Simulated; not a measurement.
Here is an unrelaxed guess for NaYAlC₆N₆.

```xyz
15
Lattice="0.0000 5.2385 5.2385 5.2385 0.0000 5.2385 5.2385 5.2385 0.0000" Properties=species:S:1:pos:R:3 pbc="T T T"
Na    7.8578    7.8578    7.8578
Y     0.0000    0.0000    0.0000
Al    5.2385    5.2385    5.2385
C     2.1060    5.2385    5.2385
C     5.2385    5.2385    2.1060
C     5.2385    8.3710    5.2385
C     8.3710    5.2385    5.2385
C     5.2385    5.2385    8.3710
C     5.2385    2.1060    5.2385
N     3.2760    5.2385    5.2385
N     5.2385    5.2385    3.2760
N     5.2385    7.2010    5.2385
N     7.2010    5.2385    5.2385
N     5.2385    5.2385    7.2010
N     5.2385    3.2760    5.2385
```

Theory: DFT PBE, scalar-relativistic, plane waves, PAW. Plane waves to 420 eV, a k mesh through Γ of 4×4×4 on the computed 15-atom cell and Gaussian smearing (0.10 eV); no spin polarisation.

Energies over the elements count from the elements' standard structures at the same level (N₂ as a molecule), with no fitted energy shifts.

Problem. What does a single point on this coarse mesh give?

Solution. The pressure is 14.5 GPa (it wants to expand), the largest force is 4.81 eV/Å, and the energy is +0.32 eV/atom against the elements. The shortest distance is 1.17 Å.

Problem. Is it a good guess?

Solution. A rough one: relaxing gains about 0.35 eV/atom (the start's value is from the coarse mesh, so the gain is rough) in 12 ionic steps and ends at −0.03 eV/atom on the finer mesh. The symmetry stays F-43m (No. 216). The volume per atom grows by 24.1 %, from 19.2 to 23.8 Å³. The shortest distance stays 1.17 Å (C–N). Conventional cell: a = 11.260 Å. Na has 12 C at 3.99 Å and 12 N at 4.07 Å (long contacts); Y has 6 C at 2.49 Å; Al is surrounded by 6 N at 1.96 Å; around C lie 1 N at 1.17 Å, 1 Y at 2.49 Å, 1 Al at 3.14 Å, 4 C at 3.53 Å, 4 N at 3.70 Å and 2 Na at 3.99 Å; around N lie 1 C at 1.17 Å, 1 Al at 1.96 Å, 4 N at 2.78 Å, 1 Y at 3.67 Å, 4 C at 3.70 Å, 1 N at 3.93 Å and 2 Na at 4.07 Å.

The last run used a 6×6×6 mesh for its 15-atom cell and Gaussian smearing of 0.10 eV. The k mesh leaves some 4 meV/atom of noise in the energy of each metallic cell. The reference form of C is held partly by dispersion forces, which this level lacks. The relaxation can't lower the symmetry of the start, and the grade says only how near the guess is to its own end. A structure relaxed within its symmetry needn't be a true minimum.

Wall-clock times with 15 atoms in the input, where recorded: PBE single point (3 runs), 11 to 67 s each; PBE cell relaxation (2 runs), 2 to 2.3 min each. They ran on one thread of Arm Neoverse V2. Launch command: `dft run input.yaml --threads 1 --pin off --max-ram 2560MiB --backend cpu --events-out ev --progress --plain --runs-dir out`. Each time covers all that its run computed. The hosts were shared, and the program was a development build.
